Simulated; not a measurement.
## What DFT gives for LuN

```yaml
crystal:
  lattice:
    - [0.00000, 2.37953, 2.37953]
    - [2.37953, 0.00000, 2.37953]
    - [2.37953, 2.37953, 0.00000]
  atoms:
    - { symbol: Lu, position: [0.00000, 0.00000, 0.00000] }
    - { symbol: N, position: [0.50000, 0.50000, 0.50000] }
```

Level: r2SCAN, no spin polarisation; 500 eV; 12×12×12 Γ-centred mesh; fermi-dirac occupations (width 0.1 eV); the program, fixed geometry.

**Question.** What is the band gap?

**Answer.** The gap is 0.25 eV, indirect (the least direct gap found is 0.95 eV).

**Question.** Which orbitals make up the band edges?

**Answer.** Within 0.7 eV of the edges, the states project mainly on N p (78 %) below the gap and on Lu d (88 %) above it.

**Question.** Is it stable against the elements?

**Answer.** -2.08 eV an atom against the elements' usual phases (free molecules for gases, crystals otherwise, with no correction for O₂ or N₂), so it is bound against them; other compounds may still compete. Relaxing would lower it.

**Question.** What do density and ELF say about some of the short contacts?

**Answer.** Lu–N at 2.38 Å: least valence density 0.39 e/Å³ and ELF 0.18 there. These are pseudo-fields; inside the PAW spheres they differ from the all-electron ones.

Origin: a known structure type with other elements, at an estimated volume, so it need not be a known compound. Caveats: the gap is not wide against the smearing.

Cost: the run behind this (2 atoms in its input) took 18 s of wall time on one thread (processor not recorded). The program was a development build.
